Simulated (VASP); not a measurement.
# CsBr (Fm-3m) in VASP: notebook, part 2 of 2

VASP 6.6.1. Earlier steps stand in the parts before.

## 4. Single point, PBE

The input, INCAR:

```
SYSTEM = CsBr
PREC = Accurate
ENCUT = 520
EDIFF = 1E-6
ISMEAR = -1
SIGMA = 0.1
LREAL = .False.
LASPH = .True.
NELM = 80
ALGO = Normal
ISIF = 2
LWAVE = .False.
LCHARG = .True.
GGA = PE
LELF = .True.
LVHAR = .True.
NBANDS = 15
```

The input, KPOINTS:

```
regular mesh
0
Gamma
  5 5 5
  0 0 0
```

The input, POSCAR:

```
CsBr
1.0
    0.0000000000      3.3131840000      3.3131840000
    3.3131840000      0.0000000000      3.3131840000
    3.3131840000      3.3131840000      0.0000000000
Cs Br
1 1
Direct
    0.0000000000      0.0000000000      0.0000000000
    0.5000000000      0.5000000000      0.5000000000
```

Potentials or basis: VASP PAW PBE potentials, release 64 (Cs_sv, Br).

Command:

```
> cat potpaw_PBE.64/Cs_sv/POTCAR potpaw_PBE.64/Br/POTCAR > POTCAR
> mpirun -np 1 vasp_std > vasp.out
```

OUTCAR:

```text
SYSTEM = CsBr
   PREC = Accurate
   ENCUT = 520
   EDIFF = 1E-6
   ISMEAR = -1
   LREAL = .False.
   LASPH = .True.
   NELM = 80
   ISIF = 2
   GGA = PE

 ion  position               nearest neighbor table
   1  0.000  0.000  0.000-
   2  0.500  0.500  0.500-

  LATTYP: Found a face centered cubic cell.
 ALAT       =     6.6263680000

  Lattice vectors:

 A1 = (   0.0000000000,   3.3131840000,   3.3131840000)
 A2 = (   3.3131840000,   0.0000000000,   3.3131840000)
 A3 = (   3.3131840000,   3.3131840000,   0.0000000000)

Analysis of symmetry for initial positions (statically):
=====================================================================
 Subroutine PRICEL returns:
 Original cell was already a primitive cell.

 Routine SETGRP: Setting up the symmetry group for a
 face centered cubic supercell.

 Subroutine GETGRP returns: Found 48 space group operations
 (whereof 48 operations were pure point group operations)
 out of a pool of 48 trial point group operations.

The static configuration has the point symmetry O_h .

Analysis of symmetry for dynamics (positions and initial velocities):
=====================================================================
 Subroutine PRICEL returns:
 Original cell was already a primitive cell.

 Routine SETGRP: Setting up the symmetry group for a
 face centered cubic supercell.

 Subroutine GETGRP returns: Found 48 space group operations
 (whereof 48 operations were pure point group operations)
 out of a pool of 48 trial point group operations.

The dynamic configuration has the point symmetry O_h .

 Subroutine INISYM returns: Found 48 space group operations
 (whereof 48 operations are pure point group operations),
 and found     1 'primitive' translations

----------------------------------------------------------------------------------------

                                     Primitive cell

  volume of cell :      72.7389

  direct lattice vectors                    reciprocal lattice vectors
     0.000000000  3.313184000  3.313184000    -0.150912234  0.150912234  0.150912234
     3.313184000  0.000000000  3.313184000     0.150912234 -0.150912234  0.150912234
     3.313184000  3.313184000  0.000000000     0.150912234  0.150912234 -0.150912234

  length of vectors
     4.685549747  4.685549747  4.685549747     0.261387657  0.261387657  0.261387657

  position of ions in fractional coordinates (direct lattice)
     0.000000000  0.000000000  0.000000000
     0.500000000  0.500000000  0.500000000

  ion indices of the primitive-cell ions
   primitive index   ion index
                 1           1
                 2           2

----------------------------------------------------------------------------------------

 KPOINTS: regular mesh

Automatic generation of k-mesh.
 Grid dimensions read from file:
 generate k-points for:    5    5    5

 Generating k-lattice:

  Cartesian coordinates                     Fractional coordinates (reciprocal lattice)
    -0.030182447  0.030182447  0.030182447     0.200000000  0.000000000  0.000000000
     0.030182447 -0.030182447  0.030182447     0.000000000  0.200000000  0.000000000
     0.030182447  0.030182447 -0.030182447     0.000000000  0.000000000  0.200000000

[... 23 lines left out ...]
   k-points           NKPTS =     10   k-points in BZ     NKDIM =     10   number of bands    NBANDS=     15
   number of dos      NEDOS =    301   number of ions     NIONS =      2
   total plane-waves  NPLWV =  46656
   dimension x,y,z NGX =    36 NGY =   36 NGZ =   36
   dimension x,y,z NGXF=    72 NGYF=   72 NGZF=   72
   ions per type =               1   1
   NGX,Y,Z   is equivalent  to a cutoff of  12.77, 12.77, 12.77 a.u.
   NGXF,Y,Z  is equivalent  to a cutoff of  25.55, 25.55, 25.55 a.u.
 SYSTEM =  CsBr
   PREC   = accura    normal or accurate (medium, high low for compatibility)
   ISTART =      0    job   : 0-new  1-cont  2-samecut
   ICHARG =      2    charge: 1-file 2-atom 10-const
   ISPIN  =      1    spin polarized calculation?
   LNONCOLLINEAR =      F non collinear calculations
   LSORBIT =      F    spin-orbit coupling
   LASPH  =      T    aspherical Exc in radial PAW
   ENCUT  =  520.0 eV  38.22 Ry    6.18 a.u.   8.71  8.71  8.71*2*pi/ulx,y,z
   NELM   =     80;   NELMIN=  2; NELMDL= -5     # of ELM steps
   EDIFF  = 0.1E-05   stopping-criterion for ELM
   LREAL  =      F    real-space projection
   EDIFFG = 0.1E-04   stopping-criterion for IOM
   NSW    =      0    number of steps for IOM
   IBRION =     -1    ionic relax: 0-MD 1-quasi-New 2-CG
   NFREE  =      0    steps in history (QN), initial steepest desc. (CG)
   ISIF   =      2    stress and relaxation
   ISYM   =      2    0-nonsym 1-usesym 2-fastsym
   POTIM  = 0.5000    time-step for ionic-motion
   TEBEG  =    0.0;   TEEND  =   0.0 temperature during run
   PSTRESS=    0.0 pullay stress
   NELECT =      16.0000    total number of electrons
   NUPDOWN=      -1.0000    fix difference up-down
   EMIN   =  10.00;   EMAX   =-10.00  energy-range for DOS
   EFERMI =   0.00;   METHOD = LEGACY
   ISMEAR =    -1;   SIGMA  =   0.10  broadening in eV -4-tet -1-fermi 0-gaus
   EFERMI_NEDOS =   21; number of points for ismear=-14 and -15
   IALGO  =     38    algorithm
   IMIX   =      4    mixing-type and parameters
     AMIX     =   0.40;   BMIX     =  1.00
     AMIX_MAG =   1.60;   BMIX_MAG =  1.00
  volume/ion in A,a.u.               =      36.37       245.43
  Fermi-wavevector in a.u.,A,eV,Ry     =   0.988233  1.867489 13.287505  0.976604
  Thomas-Fermi vector in A             =   2.119745
   LORBIT       =      0    0 simple, 1 ext, 2 COOP (PROOUT), +10 PAW based schemes
   GGA     = PE    functional components
   LHFCALC =     F    Hartree Fock is set to
   AEXX    =    0.0000 exact exchange contribution
   IVDW    =     0    specifies the selected vdW correction
   LEPSILON=     F    determine dielectric tensor
   LRPA    =     F    only Hartree local field effects (RPA)
 non-spin polarized calculation
  energy-cutoff  :      520.00
  volume of cell :       72.74
 maximum number of plane-waves:      1980
   NGX = 17   NGY = 17   NGZ = 17

 number of electron      15.9999997 magnetization

 Free energy of the ion-electron system (eV)
  ---------------------------------------------------
  ext. energy  EPLUGINS =         0.00000000
  ---------------------------------------------------
  free energy    TOTEN  =        -5.59738989 eV

  energy without entropy =       -5.59738989  energy(sigma->0) =       -5.59738989

 E-fermi :   2.3249     XC(G=0):  -8.2574

 val. band max:       -0.0259921430   @ k =  -0.4000   0.4000   0.0000
 cond. band min:       4.5391698115   @ k =   0.4000   0.4000   0.0000
 fundamental gap:      4.5651619544
 Fermi energy:         2.3248950564

 k-point     1 :       0.0000    0.0000    0.0000
  band No.  band energies     occupation
      1     -19.1311      2.00000
      2     -12.4939      2.00000
      3      -5.8668      2.00000
      4      -5.8668      2.00000
      5      -5.8668      2.00000
      6      -0.2079      2.00000
      7      -0.2079      2.00000
      8      -0.2079      2.00000
      9       4.9813      0.00000
     10       6.2156      0.00000
     11       6.2156      0.00000
     12       6.2156      0.00000
     13       7.2333      0.00000
     14       7.2333      0.00000
[... 149 lines left out ...]
      2     -12.6186      2.00000
      3      -6.3673      2.00000
      4      -6.3435      2.00000
      5      -5.8554      2.00000
      6      -0.9388      2.00000
      7      -0.3598      2.00000
      8      -0.1134      2.00000
      9       5.7810      0.00000
     10       7.1662      0.00000
     11       8.2024      0.00000
     12       9.6275      0.00000
     13       9.7186      0.00000
     14      10.6463      0.00000
     15      11.6030      0.00000

------------------------ aborting loop because EDIFF is reached ----------------------------------------

  FORCE on cell =-STRESS in cart. coord.  units (eV):
  Direction    XX          YY          ZZ          XY          YZ          ZX
  --------------------------------------------------------------------------------------
  -------------------------------------------------------------------------------------
  Total        3.6308410      3.6308410      3.6308410      0.0000000      0.0000000      0.0000000
  in kB       79.9744289     79.9744289     79.9744289      0.0000000      0.0000000      0.0000000
  external PRESSURE =      79.9744289 kB  Pullay stress =       0.0000000 kB

 VOLUME and BASIS-vectors are now :
 -----------------------------------------------------------------------------
  energy-cutoff  :      520.00
  volume of cell :       72.74
      direct lattice vectors                 reciprocal lattice vectors
     0.000000000  3.313184000  3.313184000    -0.150912234  0.150912234  0.150912234
     3.313184000  0.000000000  3.313184000     0.150912234 -0.150912234  0.150912234
     3.313184000  3.313184000  0.000000000     0.150912234  0.150912234 -0.150912234

 POSITION                                       TOTAL-FORCE (eV/Angst)
 -----------------------------------------------------------------------------------
      0.00000      0.00000      0.00000        -0.000000     -0.000000     -0.000000
      3.31318      3.31318      3.31318         0.000000      0.000000      0.000000
 -----------------------------------------------------------------------------------
    total drift:                                0.000000      0.000000      0.000000

  FREE ENERGIE OF THE ION-ELECTRON SYSTEM (eV)
  ---------------------------------------------------
  free  energy   TOTEN  =        -5.5973898864 eV

  energy  without entropy=       -5.5973898863  energy(sigma->0) =       -5.59738989
```

OSZICAR:

```text
N       E                     dE             d eps       ncg     rms          rms(c)
DAV:   1     0.883377812130E+02    0.88338E+02   -0.65942E+03   300   0.912E+02
DAV:   2     0.894841930461E+00   -0.87443E+02   -0.79389E+02   415   0.149E+02
DAV:   3    -0.577095412819E+01   -0.66658E+01   -0.66328E+01   377   0.473E+01
DAV:   4    -0.582341038283E+01   -0.52456E-01   -0.52451E-01   342   0.495E+00
DAV:   5    -0.582370793644E+01   -0.29755E-03   -0.29755E-03   391   0.386E-01    0.237E+00
DAV:   6    -0.560021242252E+01    0.22350E+00   -0.26181E-01   349   0.282E+00    0.127E+00
DAV:   7    -0.558538380526E+01    0.14829E-01   -0.14792E-01   363   0.197E+00    0.697E-01
DAV:   8    -0.559710841958E+01   -0.11725E-01   -0.15290E-02   300   0.795E-01    0.145E-01
DAV:   9    -0.559701249577E+01    0.95924E-04   -0.10266E-03   377   0.198E-01    0.766E-02
DAV:  10    -0.559739182507E+01   -0.37933E-03   -0.74846E-04   300   0.142E-01    0.375E-02
DAV:  11    -0.559738708510E+01    0.47400E-05   -0.94613E-05   349   0.560E-02    0.718E-03
DAV:  12    -0.559738992925E+01   -0.28442E-05   -0.10270E-05   314   0.222E-02    0.302E-03
DAV:  13    -0.559738988640E+01    0.42846E-07   -0.89170E-07   311   0.545E-03
   1 F= -.55973899E+01 E0= -.55973899E+01  d E =-.142829E-09
```

Wall time 8.9 s (1 thread of AMD EPYC 9R45 (Zen 5), shared host); peak memory 0.17 GiB.

What came out:

```yaml
Free_energy: -5.5974 eV
Pressure: 8.0 GPa
Band_gap_on_the_k_mesh: 4.57 eV, indirect (least direct gap 4.64 eV)
```

Levels at points of the mesh, in eV from the valence-band top:
```tsv
k point	band 6	band 7	band 8	band 9	band 10	band 11
(0.00, 0.00, 0.00)	-0.18	-0.18	-0.18	5.01	6.24	6.24
```

Caveat: spin-orbit coupling is left out, which moves the levels of the heavy elements; an odd mesh through Γ misses points on the zone boundary, where band edges often lie. As with any semilocal functional, this PBE gap is likely too small.
